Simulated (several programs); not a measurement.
## What each method gives for MgFBr (Janus 2H monolayer)

MgFBr (Janus 2H monolayer), relaxed with r2SCAN in the unnamed code, was computed with several methods. The sheet's in-plane cell has a = 3.405 Å, b = 3.405 Å (γ = 120.0°), and its outermost atoms lie 2.77 Å apart along the normal. Mg is surrounded by 3 F at 2.20 Å and 3 Br at 2.65 Å; F is surrounded by 3 Mg at 2.20 Å and 1 Br at 2.77 Å; Br is surrounded by 3 Mg at 2.65 Å and 1 F at 2.77 Å. These are computed values for a spin-unpolarised cell that may be hypothetical; none is a measurement.

```yaml
crystal:
  lattice:
    - [3.40487, 0.00000, 0.00000]
    - [-1.70243, 2.94870, 0.00000]
    - [0.00000, 0.00000, 29.37415]
  atoms:
    - { symbol: Mg, position: [0.33333, 0.66667, 0.31515] }
    - { symbol: F, position: [0.66667, 0.33333, 0.34915] }
    - { symbol: Br, position: [0.66667, 0.33333, 0.25487] }
```
Two periodic directions, a and b.

Gaps and times are for a single point on this cell. Times are rough, from shared hosts (Arm Neoverse V1; Arm Neoverse V2), and each method has its own mesh and cell size. PM6 (MOPAC), PM7 (MOPAC), GFN1-xTB (tblite), GFN2-xTB (tblite) treat a cluster of cells at its zone centre, which samples few k points: where these miss a band edge, the gap comes out too large for that reason alone. Gaps from k meshes are read at a limited set of points (mesh, symmetry points, PBE's band edges), so each method's own least gap may be somewhat smaller. xTB and the PM methods were fitted mostly to molecules, and can miss a solid's gap by electronvolts. Minimal bases can be far off for gaps. Times of the plane-wave rungs are withheld (a dash), since they come from other jobs, hosts and meshes; the meshes of hybrids and Hartree-Fock don't converge their gaps to the digits shown. GLLB-SC's gap includes the derivative discontinuity. d marks a direct gap, i an indirect one (no mark: not told apart), a dash a value that wasn't computed or didn't pass its checks.

```json
{"method": "PM7 (MOPAC)", "kind": "semi-empirical", "gap (eV)": "5.52", "atoms computed": "cluster"}
{"method": "PM6 (MOPAC)", "kind": "semi-empirical", "gap (eV)": "4.96", "atoms computed": "cluster"}
{"method": "GFN1-xTB (tblite)", "kind": "tight binding", "gap (eV)": "1.12", "atoms computed": "cluster"}
{"method": "GFN2-xTB (tblite)", "kind": "tight binding", "gap (eV)": "3.49", "atoms computed": "cluster"}
{"method": "light PBE (260 eV, its own mesh)", "kind": "light plane-wave", "gap (eV)": "1.98 d", "atoms computed": "3", "processor time": "3.6 s"}
{"method": "PBE/single zeta (GPAW)", "kind": "small basis", "gap (eV)": "1.77 d", "atoms computed": "3"}
{"method": "LDA", "kind": "semilocal", "gap (eV)": "1.78 d", "atoms computed": "3", "processor time": "–"}
{"method": "PBE", "kind": "semilocal", "gap (eV)": "2.00 d", "atoms computed": "3", "processor time": "–"}
{"method": "r2SCAN", "kind": "semilocal", "gap (eV)": "2.55 d", "atoms computed": "3", "processor time": "–"}
{"method": "PBE+SOC", "kind": "semilocal", "gap (eV)": "1.81 d", "atoms computed": "3", "processor time": "–"}
{"method": "GLLB-SC (GPAW)", "kind": "model potential", "gap (eV)": "4.91", "atoms computed": "3"}
{"method": "LC-ωPBE", "kind": "hybrid", "gap (eV)": "8.09 d", "atoms computed": "3", "processor time": "–"}
{"method": "Hartree-Fock", "kind": "exact exchange", "gap (eV)": "8.55 d", "atoms computed": "3", "processor time": "–"}
{"method": "HSE06", "kind": "hybrid", "gap (eV)": "3.09 d", "atoms computed": "3", "processor time": "–"}
{"method": "PBE0", "kind": "hybrid", "gap (eV)": "3.81 d", "atoms computed": "3", "processor time": "–"}
{"method": "HSE06+SOC", "kind": "hybrid", "gap (eV)": "2.89 d", "atoms computed": "3", "processor time": "–"}
```

Against HSE06 (3.09 eV) the nearest gap at the points sampled is that of HSE06+SOC (-0.20 eV) and the farthest that of Hartree-Fock (+5.46 eV). HSE06 is only a yardstick of convenience, and nearness to it can be luck.

Only the rows marked +SOC include spin-orbit coupling.
